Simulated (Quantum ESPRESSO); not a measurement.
# Simulated XPS, UPS and emission spectra of Li2O, part 8 of 21

Wanted: projected DOS of Li2O, weighted into photoemission and X-ray emission spectra, at several levels of theory.

Quantum ESPRESSO 7.5; DFT, PBE, plane waves, ultrasoft GBRV pseudopotentials, scalar-relativistic (the session's first sound run).

So far. Step 5 (The base run: bands): The path shows an indirect gap of 5.01 eV (valence top at Γ, conduction bottom at X). The least direct gap is 5.32 eV. Step 6 (With PBEsol: self-consistent run): At this level the gap is 4.86 eV on the k-mesh of the self-consistent run, which can miss the band edges.

## (9) With PBEsol: bands

Level of this step: DFT, PBEsol, plane waves, ultrasoft GBRV pseudopotentials, scalar-relativistic (Quantum ESPRESSO).

The bands are solved at chosen points on the fixed potential.

Contents of bands.in:

```
&control
  calculation = 'bands'
  prefix = 'pes'
  outdir = './tmp'
  pseudo_dir = './pp'
  verbosity = 'high'
/
&system
  ibrav = 0
  nat = 3
  ntyp = 2
  ecutwfc = 40.0
  ecutrho = 200.0
  occupations = 'smearing'
  nbnd = 16
  smearing = 'fd'
  degauss = 0.00147
/
&electrons
  conv_thr = 1.8e-08
  mixing_beta = 0.5
  electron_maxstep = 120
  diago_full_acc = .true.
/
ATOMIC_SPECIES
O 15.9990 o_pbesol_v1.2.uspp.F.UPF
Li 6.9400 li_pbesol_v1.4.uspp.F.UPF
CELL_PARAMETERS angstrom
 0.000000000 2.305000000 2.305000000
 2.305000000 0.000000000 2.305000000
 2.305000000 2.305000000 0.000000000
ATOMIC_POSITIONS crystal
O 0.000000000 0.000000000 0.000000000
Li 0.750000000 0.750000000 0.750000000
Li 0.250000000 0.250000000 0.250000000
K_POINTS crystal
92
 0.00000000 0.00000000 0.00000000 1
 0.03333333 0.00000000 0.03333333 1
 0.06666667 0.00000000 0.06666667 1
 0.10000000 0.00000000 0.10000000 1
 0.13333333 0.00000000 0.13333333 1
 0.16666667 0.00000000 0.16666667 1
 ! [... 84 more points ...]
 0.50000000 0.01666667 0.51666667 1
 0.50000000 0.00000000 0.50000000 1
```

On the command line:

```
$ OMP_NUM_THREADS=1 mpirun -n 4 pw.x -nk 4 -in bands.in > bands.out
```

Log:

```text
[banner, memory and clock lines left out]
Program PWSCF v.7.5 starts

          URL

     Atomic positions and unit cell read from directory:
     ./tmp/pes.save/

     Message from routine setup:
     using ibrav=0 with symmetry is DISCOURAGED, use correct ibrav instead

     G-vector sticks info

     bravais-lattice index     =            0
     lattice parameter (alat)  =       6.1601  a.u.
     unit-cell volume          =     165.2873 (a.u.)^3
     number of atoms/cell      =            3
     number of atomic types    =            2
     number of electrons       =        12.00
     number of Kohn-Sham states=           16
     kinetic-energy cutoff     =      40.0000  Ry
     charge density cutoff     =     200.0000  Ry
     Exchange-correlation= SLA  PW   PSX  PSC
                           (   1   4  10   8   0   0   0)

     celldm(1)=   6.160058  celldm(2)=   0.000000  celldm(3)=   0.000000
     celldm(4)=   0.000000  celldm(5)=   0.000000  celldm(6)=   0.000000

     crystal axes: (cart. coord. in units of alat)
               a(1) = (   0.000000   0.707107   0.707107 )
               a(2) = (   0.707107   0.000000   0.707107 )
               a(3) = (   0.707107   0.707107   0.000000 )

     reciprocal axes: (cart. coord. in units 2 pi/alat)
               b(1) = ( -0.707107  0.707107  0.707107 )
               b(2) = (  0.707107 -0.707107  0.707107 )
               b(3) = (  0.707107  0.707107 -0.707107 )

     PseudoPot. # 1 for O  read from file:
     ./pp/o_pbesol_v1.2.uspp.F.UPF
     Pseudo is Ultrasoft + core correction, Zval =  6.0
     Generated by new atomic code, or converted to UPF format
     Using radial grid of  737 points,  5 beta functions with:
                l(1) =   0
                l(2) =   0
                l(3) =   1
                l(4) =   1
                l(5) =   2
     Q(r) pseudized with  8 coefficients,  rinner =    0.900   0.900   0.900
                                                       0.900   0.900

     PseudoPot. # 2 for Li read from file:
     ./pp/li_pbesol_v1.4.uspp.F.UPF
     Pseudo is Ultrasoft, Zval =  3.0
     Generated by new atomic code, or converted to UPF format
     Using radial grid of  751 points,  5 beta functions with:
                l(1) =   0
                l(2) =   0
                l(3) =   0
                l(4) =   1
                l(5) =   1
     Q(r) pseudized with 10 coefficients,  rinner =    1.150   1.150   1.150

     atomic species   valence    mass     pseudopotential
     O                 6.00    15.99900     O ( 1.00)
     Li                3.00     6.94000     Li( 1.00)

     48 Sym. Ops., with inversion, found

                                    s                        frac. trans.

      isym =  1     identity

 cryst.   s( 1) = (     1          0          0      )
                  (     0          1          0      )
                  (     0          0          1      )

 cart.    s( 1) = (  1.0000000 -0.0000000  0.0000000 )
                  ( -0.0000000  1.0000000  0.0000000 )
                  ( -0.0000000  0.0000000  1.0000000 )

      isym =  2     180 deg rotation - cart. axis [0,0,1]

 cryst.   s( 2) = (     0          1         -1      )
                  (     1          0         -1      )
                  (     0          0         -1      )

 cart.    s( 2) = ( -1.0000000  0.0000000  0.0000000 )
                  (  0.0000000 -1.0000000  0.0000000 )
                  (  0.0000000 -0.0000000  1.0000000 )

      isym =  3     180 deg rotation - cart. axis [0,1,0]

 cryst.   s( 3) = (     0         -1          1      )
                  (     0         -1          0      )
                  (     1         -1          0      )

 cart.    s( 3) = ( -1.0000000 -0.0000000 -0.0000000 )
                  (  0.0000000  1.0000000 -0.0000000 )
                  (  0.0000000  0.0000000 -1.0000000 )

      isym =  4     180 deg rotation - cart. axis [1,0,0]

 cryst.   s( 4) = (    -1          0          0      )
                  (    -1          0          1      )
                  (    -1          1          0      )

 cart.    s( 4) = (  1.0000000  0.0000000 -0.0000000 )
                  ( -0.0000000 -1.0000000 -0.0000000 )
                  ( -0.0000000 -0.0000000 -1.0000000 )

      isym =  5     180 deg rotation - cart. axis [1,1,0]

 cryst.   s( 5) = (    -1          0          1      )
[...]
cart.    s( 5) = ( -0.0000000  1.0000000 -0.0000000 )
[...]
isym =  6     180 deg rotation - cart. axis [1,-1,0]

 cryst.   s( 6) = (     0         -1          0      )
[...]
cart.    s( 6) = (  0.0000000 -1.0000000 -0.0000000 )
[...]
isym =  7      90 deg rotation - cart. axis [0,0,-1]

 cryst.   s( 7) = (     0          1          0      )
[...]
cart.    s( 7) = (  0.0000000  1.0000000  0.0000000 )
[...]
isym =  8      90 deg rotation - cart. axis [0,0,1]

 cryst.   s( 8) = (     1          0         -1      )
[...]
cart.    s( 8) = ( -0.0000000 -1.0000000  0.0000000 )
[...]
isym =  9     180 deg rotation - cart. axis [1,0,1]

 cryst.   s( 9) = (    -1          1          0      )
[...]
cart.    s( 9) = (  0.0000000  0.0000000  1.0000000 )
[...]
isym = 10     180 deg rotation - cart. axis [-1,0,1]

 cryst.   s(10) = (     0          0         -1      )
[...]
cart.    s(10) = ( -0.0000000  0.0000000 -1.0000000 )
[...]
isym = 11      90 deg rotation - cart. axis [0,1,0]

 cryst.   s(11) = (     0          0          1      )
[...]
cart.    s(11) = ( -0.0000000 -0.0000000  1.0000000 )
[...]
isym = 12      90 deg rotation - cart. axis [0,-1,0]

 cryst.   s(12) = (     1         -1          0      )
[...]
cart.    s(12) = (  0.0000000 -0.0000000 -1.0000000 )
[...]
isym = 13     180 deg rotation - cart. axis [0,1,1]

 cryst.   s(13) = (     1          0          0      )
[...]
cart.    s(13) = ( -1.0000000  0.0000000 -0.0000000 )
[...]
isym = 14     180 deg rotation - cart. axis [0,1,-1]

 cryst.   s(14) = (    -1          0          0      )
[...]
cart.    s(14) = ( -1.0000000 -0.0000000  0.0000000 )
[...]
isym = 15      90 deg rotation - cart. axis [-1,0,0]

 cryst.   s(15) = (     0         -1          1      )
[...]
cart.    s(15) = (  1.0000000 -0.0000000 -0.0000000 )
[...]
k(   92) = (   0.5000000   0.0000000   0.5000000), wk =   0.0217391

     Dense  grid:     7823 G-vectors     FFT dimensions: (  27,  27,  27)

     Smooth grid:     5673 G-vectors     FFT dimensions: (  25,  25,  25)

     Dynamical RAM for                 wfc:       0.17 MB

     Dynamical RAM for     wfc (w. buffer):       0.17 MB

     Dynamical RAM for           str. fact:       0.24 MB

     Dynamical RAM for           local pot:       0.00 MB

     Dynamical RAM for          nlocal pot:       0.33 MB

     Dynamical RAM for                qrad:       1.62 MB

     Dynamical RAM for          rho,v,vnew:       0.81 MB

     Dynamical RAM for           G-vectors:       0.49 MB

     Dynamical RAM for          h,s,v(r/c):       0.05 MB

     Dynamical RAM for          <psi|beta>:       0.01 MB

     Dynamical RAM for                 psi:       0.34 MB

     Dynamical RAM for                hpsi:       0.34 MB

     Dynamical RAM for                spsi:       0.34 MB

     Dynamical RAM for      wfcinit/wfcrot:       0.35 MB

     Dynamical RAM for           addusdens:       3.31 MB

     Check: negative core charge=   -0.000003

     The potential is recalculated from file :
     ./tmp/pes.save/charge-density

     Starting wfcs are   14 randomized atomic wfcs +    2 random wfcs

     Band Structure Calculation
     Davidson diagonalization with overlap

     Computing kpt #:     1  of    23 on this pool

     Computing kpt #:     2  of    23 on this pool

     Computing kpt #:     3  of    23 on this pool

     Computing kpt #:     4  of    23 on this pool

     Computing kpt #:     5  of    23 on this pool

     Computing kpt #:     6  of    23 on this pool

     Computing kpt #:     7  of    23 on this pool

     Computing kpt #:     8  of    23 on this pool

     Computing kpt #:     9  of    23 on this pool

     Computing kpt #:    10  of    23 on this pool

     Computing kpt #:    11  of    23 on this pool

     Computing kpt #:    12  of    23 on this pool

     Computing kpt #:    13  of    23 on this pool

     Computing kpt #:    14  of    23 on this pool

     Computing kpt #:    15  of    23 on this pool

     Computing kpt #:    16  of    23 on this pool

     Computing kpt #:    17  of    23 on this pool

     Computing kpt #:    18  of    23 on this pool

     Computing kpt #:    19  of    23 on this pool

     Computing kpt #:    20  of    23 on this pool

     Computing kpt #:    21  of    23 on this pool

     Computing kpt #:    22  of    23 on this pool

     Computing kpt #:    23  of    23 on this pool

     ethr =  1.50E-10,  avg # of iterations = 27.9

     End of band structure calculation

          k = 0.0000 0.0000 0.0000 (   725 PWs)   bands (ev):

   -39.5597 -39.2042 -12.6060   2.7108   2.7108   2.7108   7.9286  14.5874
    14.5874  14.5874  21.6584  21.6584  21.6584  24.0218  24.0218  30.4347

          k = 0.0000 0.0471-0.0000 (   725 PWs)   bands (ev):

   -39.5582 -39.2053 -12.6031   2.6765   2.6930   2.6930   7.9715  14.5978
    14.5978  14.6197  21.1487  21.7349  21.7349  24.0531  24.5407  30.1004

          k = 0.0000 0.0943-0.0000 (   717 PWs)   bands (ev):

   -39.5537 -39.2085 -12.5945   2.5794   2.6405   2.6405   8.0911  14.6295
    14.6295  14.7159  20.2033  21.9613  21.9613  24.1469  25.4493  29.8813

          k =-0.0000 0.1414 0.0000 (   701 PWs)   bands (ev):

   -39.5464 -39.2138 -12.5807   2.4343   2.5569   2.5569   8.2634  14.6841
    14.6841  14.8742  19.2374  22.3291  22.3291  24.3032  26.1233  30.0909

          k =-0.0000 0.1886 0.0000 (   697 PWs)   bands (ev):

   -39.5367 -39.2208 -12.5622   2.2593   2.4472   2.4472   8.4542  14.7629
    14.7629  15.0915  18.3617  22.8247  22.8247  24.5220  26.2831  30.2759

          k = 0.0000 0.2357-0.0000 (   693 PWs)   bands (ev):

   -39.5249 -39.2292 -12.5399   2.0718   2.3178   2.3178   8.6248  14.8670
    14.8670  15.3632  17.6258  23.4288  23.4288  24.8032  26.0564  30.1082

          k =-0.0000 0.2828 0.0000 (   693 PWs)   bands (ev):

   -39.5116 -39.2387 -12.5146   1.8857   2.1758   2.1758   8.7373  14.9956
    14.9956  15.6830  17.0628  24.1143  24.1143  25.1470  25.6580  29.9362

          k =-0.0000 0.3300 0.0000 (   713 PWs)   bands (ev):

   -39.4973 -39.2489 -12.4876   1.7113   2.0281   2.0281   8.7629  15.1460
    15.1460  16.0428  16.6928  24.8390  24.8390  25.1987  25.5532  29.7991

          k = 0.0000 0.3771-0.0000 (   713 PWs)   bands (ev):

[...]
k = 0.0000 0.4243-0.0000 (   709 PWs)   bands (ev):

[...]
k = 0.0000 0.4714-0.0000 (   717 PWs)   bands (ev):

[...]
k =-0.0000 0.5185 0.0000 (   701 PWs)   bands (ev):

[...]
k =-0.0000 0.5657 0.0000 (   700 PWs)   bands (ev):

[...]
k =-0.0000 0.6128 0.0000 (   708 PWs)   bands (ev):

[...]
k = 0.0000 0.6600-0.0000 (   708 PWs)   bands (ev):

[...]
k = 0.0000 0.7071 0.0000 (   692 PWs)   bands (ev):

[...]
k = 0.0118 0.7071 0.0118 (   704 PWs)   bands (ev):

[...]
k = 0.0236 0.7071 0.0236 (   708 PWs)   bands (ev):

[...]
k = 0.0354 0.7071 0.0354 (   712 PWs)   bands (ev):

[...]
k = 0.0471 0.7071 0.0471 (   712 PWs)   bands (ev):

[...]
k = 0.0589 0.7071 0.0589 (   712 PWs)   bands (ev):

[...]
k = 0.0707 0.7071 0.0707 (   712 PWs)   bands (ev):

[...]
k = 0.0825 0.7071 0.0825 (   712 PWs)   bands (ev):

[...]
k = 0.0943 0.7071 0.0943 (   710 PWs)   bands (ev):

[...]
k = 0.1061 0.7071 0.1061 (   706 PWs)   bands (ev):

[...]
k = 0.1179 0.7071 0.1179 (   704 PWs)   bands (ev):

[...]
k = 0.1296 0.7071 0.1296 (   710 PWs)   bands (ev):

[...]
k = 0.1414 0.7071 0.1414 (   710 PWs)   bands (ev):

[...]
k = 0.1532 0.7071 0.1532 (   710 PWs)   bands (ev):

[...]
k = 0.1650 0.7071 0.1650 (   710 PWs)   bands (ev):

[...]
k = 0.4596 0.4596-0.0000 (   708 PWs)   bands (ev):

[...]
k = 0.4243 0.4243-0.0000 (   704 PWs)   bands (ev):

[...]
k = 0.2121 0.2121-0.0000 (   698 PWs)   bands (ev):

[...]
k = 0.1061 0.1061-0.0000 (   707 PWs)   bands (ev):

[...]
k = 0.3536 0.6835 0.0236 (   706 PWs)   bands (ev):

[...]
k = 0.3536 0.7071 0.0000 (   700 PWs)   bands (ev):

[...]
k = 0.3300 0.7071 0.0000 (   704 PWs)   bands (ev):

[...]
k = 0.3064 0.7071 0.0000 (   712 PWs)   bands (ev):

[...]
k = 0.2828 0.7071 0.0000 (   712 PWs)   bands (ev):

[...]
k = 0.2593 0.7071 0.0000 (   712 PWs)   bands (ev):

[...]
k = 0.2357 0.7071-0.0000 (   708 PWs)   bands (ev):

   -39.3908 -39.3329 -12.3315   0.9441   1.1490   1.2502   9.0455  14.0124
    16.5028  17.1044  19.5307  22.7038  24.7131  26.7995  28.7542  29.2036

          k = 0.2121 0.7071-0.0000 (   712 PWs)   bands (ev):

   -39.3959 -39.3278 -12.3328   0.9854   1.1398   1.2587   8.8172  14.3131
    16.4518  17.1596  19.3264  23.1188  24.4151  26.6999  29.0990  29.4054

          k = 0.1886 0.7071-0.0000 (   712 PWs)   bands (ev):

   -39.4006 -39.3230 -12.3342   1.0307   1.1312   1.2665   8.5920  14.6205
    16.4046  17.2112  19.1436  23.5449  24.1215  26.6056  29.4410  29.6149

          k = 0.1650 0.7071 0.0000 (   710 PWs)   bands (ev):

   -39.4048 -39.3187 -12.3356   1.0782   1.1233   1.2735   8.3772  14.9250
    16.3619  17.2585  18.9826  23.8379  23.9784  26.5190  29.7697  29.8261

          k = 0.1414 0.7071 0.0000 (   716 PWs)   bands (ev):

[... further rows ...]
```

Wall time 3.3 s (4 MPI ranks of Arm Neoverse V1, shared host); 13 s of CPU time.

This step gave:

| Item | Value |
| --- | --- |
| gap on the path | 4.857 eV |
| least direct gap on the path | 5.218 eV |
| valence top on path | 4.00e-4 eV |

Electronic bands along the path, in eV, zero at the valence-band maximum; v1 is the highest filled band, c1 the lowest empty one:

```
          point     v3     v2     v1    c1
              Γ   0.00   0.00   0.00  5.22
0.53 of the way  -1.16  -0.83  -0.83  5.98
              X  -1.61  -1.41  -1.41  4.86
0.47 of the way  -1.61  -1.60  -1.34  5.28
              U  -2.06  -1.53  -1.11  6.45
      jump to K  -2.06  -1.53  -1.11  6.45
0.47 of the way  -1.87  -0.88  -0.28  7.20
              Γ   0.00   0.00   0.00  5.22
0.47 of the way  -1.44  -0.22  -0.22  6.48
              L  -2.82  -0.45  -0.45  9.14
0.53 of the way  -2.46  -1.07  -0.87  7.77
              W  -1.87  -1.51  -1.51  7.08
0.47 of the way  -1.68  -1.58  -1.44  5.88
              X  -1.61  -1.41  -1.41  4.86
```

The electronic bands as a text plot (rows in eV):

```
    8.9 |                                        +++
    8.4 |                                      ++   ++
    7.9 |                   +++                       +
    7.4 |                  +   ++             +        ++
    6.9 |                 +                  +           +++
    6.4 |                +       ++        ++               +
    5.9 |   +++++       +          +      +                  +
    5.4 |+++     ++    +            ++++++                    +
    4.9 |          ++++                                        ++
    4.4 |
    3.9 |
    3.4 |
    2.9 |
    2.4 |
    1.9 |
    1.4 |
    0.9 |
    0.4 |
   -0.1 |****                   **************
   -0.6 |   ***             **** ****    *    ********
   -1.1 |     *****     **** **** *       **         ****
   -1.6 |        ************    *          *           *********
   -2.1 |                ********            **         ****
   -2.6 |                                      *********
         Γ           X  U|K            Γ         L        W     X
```

Side by side:

```
                         quantity  this run  base run  difference
             gap on the path (eV)    4.8566     5.013      -0.156
least direct gap on the path (eV)    5.2178    5.3252      -0.107
```

The two runs differ clearly in the gap on the path: 4.86 eV against 5.01 eV.

At this level the gap is 4.86 eV on the path.

(Part 8 of 21 ends here.)

[Logs are printed without paths, hosts, clocks, repeated set-up lines and the standing remarks that a program may print on its own settings, such as how far it seeks lower states.]

[Hosts, paths, dates, database ids (printed as entryN), source tags and the programs' standing remarks are cut or masked in the printed files.]

[Maps of the electrostatic potential energy from the unnamed code leave out the sawtooth potential of an applied field or a dipole correction, so their vacuum need not be flat; work functions include it.]

[Peak lists hold at most the 14 tallest peaks of each spectrum; further lines can be left out.]
